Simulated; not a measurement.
All numbers below come from DFT PBE, scalar-relativistic, plane waves, PAW, and for the lanthanide a 4f-in-core norm-conserving potential. Settings: cutoff 690 eV, Γ-centred meshes spaced at most about 0.3 Å⁻¹, and about 0.25 Å⁻¹ or finer for metals (2π included), Gaussian smearing. No spin polarisation.

Each guess is relaxed in cell and atoms at zero pressure, on a coarse mesh first where it starts far from rest and then on a converged one. The steps can't lower the symmetry of the start, but it can rise. Energies are static (0 K, no zero-point motion).

Two unrelaxed guesses for SmSi4:

A.

```xyz
5
Lattice="-3.0286 3.0286 3.0286 3.0286 -3.0286 3.0286 3.0286 3.0286 -3.0286" Properties=species:S:1:pos:R:3 pbc="T T T"
Sm    0.0000    0.0000    0.0000
Si    1.0588    1.0588    1.0588
Si   -1.9698    1.9698    1.9698
Si    1.9698    1.9698   -1.9698
Si    1.9698   -1.9698    1.9698
```

B.

```xyz
5
Lattice="3.5981 0.0000 0.0000 -1.7991 3.1160 0.0000 0.0000 0.0000 8.6387" Properties=species:S:1:pos:R:3 pbc="T T T"
Sm    0.0000    0.0000    4.3194
Si    1.7991    1.0387    1.5826
Si    1.7991    1.0387    7.0561
Si    0.0000    0.0000    0.0000
Si    1.7991    1.0387    0.0000
```

Question: Which guess leads to the lower structure, and by how much?

Answer: B ends lower, by 273 meV/atom. A: I-43m at 22.2 Å³/atom → Im-3m at 25.0 Å³/atom; B: P-6m2 at 19.4 Å³/atom → P-6m2 at 23.7 Å³/atom. Counting Si atoms around Sm (those within 1.25 times the shortest such distance or 1.15 times the sum of covalent radii), the end of A has Sm 8 and the end of B has Sm 6. The end of B holds Si–Si nets (shortest 2.30 Å); in the end of A the shortest Si–Si distance is 3.15 Å. End of A. Conventional cell: a = 6.302 Å. Around Sm lie 8 Si at 2.73 Å; Si has 2 Sm at 2.73 Å and 6 Si at 3.15 Å. End of B. Conventional cell: a = 3.988 Å, c = 8.589 Å. Sm is surrounded by 6 Si at 3.00 Å; Si on a site of symmetry 3m is surrounded by 1 Si at 2.38 Å and 3 Sm at 3.00 Å; Si on a site of symmetry -6m2 has 3 Si at 2.30 Å; 1 more site not described.

Cells without such a test can be saddle points. Shaken at random and relaxed again, the end of B falls into a cell with space group P-6m2 (No. 187), 0.53 eV/atom lower and the lowest form computed, so it is a saddle point or a shallow minimum. Even the lowest of the cells shown lies +0.44 eV/atom against the elements. Some structure types and database cells were kept out of the candidates from the start, so a known form may be missing.

The lanthanide is trivalent by construction, without f bands, f moments or other valences. The reference runs of the other elements, and any phases without the lanthanide, used 420 eV, which shifts energies against them by under 10 meV/atom. The lanthanide's reference is the lowest of its hcp, dhcp and fcc cells.
